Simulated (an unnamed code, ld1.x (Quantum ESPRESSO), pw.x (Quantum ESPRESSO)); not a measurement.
W (Z = 74): does the TM potential hold in the solid?

```json
{
  "Element": "tungsten",
  "Generator": "ld1.x (Quantum ESPRESSO) 7.5",
  "Type": "norm-conserving Troullier–Martins (Kleinman–Bylander form)",
  "Functional": "LDA (PW92)",
  "Relativity": "scalar-relativistic",
  "Frozen core": "[Xe] 4f14",
  "Valence charge": "6",
  "Reference configuration": "5d4 6s2 6p0",
  "Partial waves": "6p (bound, empty): rc 2.95 bohr; 5d (bound): rc 1.75 bohr; 6s (bound): rc 2.50 bohr",
  "Local potential": "the s channel",
  "Core correction": "Bessel-smoothed model core, default radius (core density twice the valence density)"
}
```

Atomic tests: cutoffs needed: 30 Ry and 35 Ry (the cutoffs (Ry, on a coarse ladder) from which the occupation-weighted sum of valence levels, in a spherical-Bessel basis at the reference potential, stays within 10 and 1 mRy of its value at 400 Ry); ghost test: no extra level below or beside the all-electron valence levels (p, d, s, f tested) (spherical-Bessel basis up to 400 Ry, 20 bohr box); largest excitation error: -717 meV (all-electron minus pseudo) for 5d2 6s0 6p0, out of 7 test configurations.

Crystal test: sc W in pw.x 7.5, no spin, 13³ k-points, Fermi–Dirac smearing 0.01 Ry, cutoffs 50/200 Ry. The reference is all-electron LAPW (unnamed code) with the same functional, mesh and smearing; V0 and B0 come from Birch–Murnaghan fits to the pressures at five volumes. Errors are pseudo minus all-electron; Δ is the rms difference of the E(V) curves that follow from these fits, minima aligned, over ±6 % about the mean V0. Mesh and smearing are coarse, so the numbers serve the comparison and aren't converged zero-temperature values; the lattice is a test structure that the element need not adopt.

All-electron: a0 = 2.590 Å (V0 = 17.36 Å³/atom), B0 = 240.5 GPa.

How far does the potential miss the all-electron equation of state?

mean pressure error (GPa): +7.03; a0 (Å): 2.615; a0 error (%): +0.97; B0 error (%): -2.3; Δ (meV/atom): 26.5. The largest radius (2.95 bohr) exceeds half the bond length (2.45 bohr), so the spheres overlap, which is one possible source of error among others. This is a poor potential for the solid.

| V (Å³/atom) | P all-electron (GPa) | P pseudo (GPa) |
| --- | --- | --- |
| 16.662 | 10.84 | 19.12 |
| 17.101 | 3.80 | 11.40 |
| 17.539 | -2.36 | 4.62 |
| 17.977 | -7.76 | -1.35 |
| 18.416 | -12.49 | -6.60 |

At the middle volume, how do free energy and pressure move when the wave cutoff is lowered (ecutrho kept at four times it)?

```csv
cutoff (Ry),shift of F (meV/atom),shift of P (GPa)
22,+985.5,-38.43
30,+62.7,-4.48
40,+2.2,+0.12
```

The run at the middle volume (84 k-points, 7 iterations) took about 6 s on one core of a shared host (Neoverse-V1, 32 threads, 247 GiB, load 55).
